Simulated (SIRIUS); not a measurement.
Input of a SIRIUS 7.10.0 run:

File sirius.json:

```json
{
  "control": {
    "processing_unit": "cpu",
    "verbosity": 2,
    "num_bands_to_print": 22,
    "print_forces": true,
    "print_stress": true
  },
  "parameters": {
    "electronic_structure_method": "pseudopotential",
    "xc_functionals": ["XC_GGA_X_PBE", "XC_GGA_C_PBE"],
    "gk_cutoff": 9.2,
    "pw_cutoff": 18.4,
    "ngridk": [8, 8, 9],
    "shiftk": [0, 0, 0],
    "smearing": "fermi_dirac",
    "smearing_width": 0.0018374661,
    "num_bands": 22,
    "num_mag_dims": 0,
    "num_dft_iter": 100,
    "energy_tol": 1e-08,
    "density_tol": 1e-06
  },
  "iterative_solver": {
    "type": "davidson",
    "min_tolerance": 1e-09,
    "tolerance_scale": [0.1, 0.25]
  },
  "mixer": {
    "type": "anderson",
    "beta": 0.7,
    "max_history": 8
  },
  "settings": {
    "tol_ne": 1e-10,
    "pseudo_grid_cutoff": 6.5
  },
  "unit_cell": {
    "lattice_vectors": [
      [6.777181492529, 0.0, 0.0],
      [0.0, 6.777181492529, 0.0],
      [0.0, 0.0, 5.308845396434]
    ],
    "atom_coordinate_units": "lattice",
    "atom_types": ["Ti", "As"],
    "atom_files": {
      "Ti": "Ti.json",
      "As": "As.json"
    },
    "atoms": {
      "Ti": [
        [0.006787, 0.003114, 0.001867]
      ],
      "As": [
        [0.48751, 0.501972, 0.008455]
      ]
    }
  }
}
```

Potentials or basis: PseudoDojo 0.4.1 PBE standard (scalar relativistic).

The run is started by

```sh
$ upf_to_json Ti.upf
$ upf_to_json As.upf
$ OMP_NUM_THREADS=1 sirius.scf --input=sirius.json --output=out.json --task=0
```

Problem. Predict the largest force.

Solution. 0.683 eV/Å.

Problem. Predict the pressure.

Solution. 5.4 GPa.

Problem. What does it give for the band gap on the k mesh?

Solution. None (metal or under the smearing width).

Stress tensor (GPa, compression positive):
```
4.55 0.06 0.10
0.06 4.95 0.01
0.10 0.01 6.56
```

Timing: the PBE single point behind this (2 atoms in its input) took 7.5 min on one thread of Arm Neoverse V1. The host was shared, so the time is rough.
